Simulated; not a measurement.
**Notes on a calculation: YSi₂ (AlB2-type structure)**

Method: PBE, scalar-relativistic; no spin polarisation; PAW, 420 eV, 10×10×8 k-mesh, Gaussian smearing of 0.05 eV; PAW files: the program's generated set soft_2.

The Crystallography Open Database holds a cell of this formula and space group, from which this one stands far in volume, proportions or bonds. The database's entry of this formula in the relaxed cell's space group, P6/mmm, has axes of 3.830 × 3.830 × 4.140 Å and 17.53 Å³/atom (1967), the relaxed one 4.106 × 4.106 × 3.955 Å and 19.25.

Starting cell:

```yaml
crystal:
  lattice:
    - [3.84057, 0.00000, 0.00000]
    - [-1.92028, 3.32603, 0.00000]
    - [0.00000, 0.00000, 4.15842]
  atoms:
    - { symbol: Y, position: [0.00000, 0.00000, 0.00000] }
    - { symbol: Si, position: [0.33333, 0.66667, 0.50000] }
    - { symbol: Si, position: [0.66667, 0.33333, 0.50000] }
```

The steps in volume:

```
run  level   k-mesh                    kind  V (Å³/atom)  P (GPa)  E − E(final) (meV/atom)  gap on the mesh (eV)
  1    PBE  10×10×8  cell and atoms relaxed        19.25      0.0                      0.0                 metal
  2    PBE  10×10×8  cell and atoms relaxed        19.25      0.0                      0.0                 metal
```

Cell and atoms are those of this level's equilibrium.

The final structure (symmetry read at 0.01 Å). The structure is hexagonal, space group P6/mmm (No. 191). The conventional cell has a = 4.106 Å, b = 4.106 Å, c = 3.955 Å, α = 90.00°, β = 90.00°, γ = 120.00°. Y (site symmetry 6/mmm) has 12 Si at 3.09 Å as nearest neighbours. Around Si (site symmetry -6m2) lie 3 Si at 2.37 Å. (Shells end 15 % past the nearest neighbour.)

At the final geometry the gap, band path included, is zero (metallic). The equation of state gives B0 = 83 GPa and B0′ = 4.5. Against the elements' standard states, run alike and uncorrected, the formation energy is -0.53 eV/atom. The runs in the table took roughly 0.7 core-minutes.

**Why it comes out so.**

The calculation's cell holds 19 valence electrons, an odd number. Without magnetic order each band takes two, so one stays part-filled and the crystal must be a metal. (Only strong correlation, outside this picture, could make a Mott insulator of it.)

Spin polarisation wasn't tried.
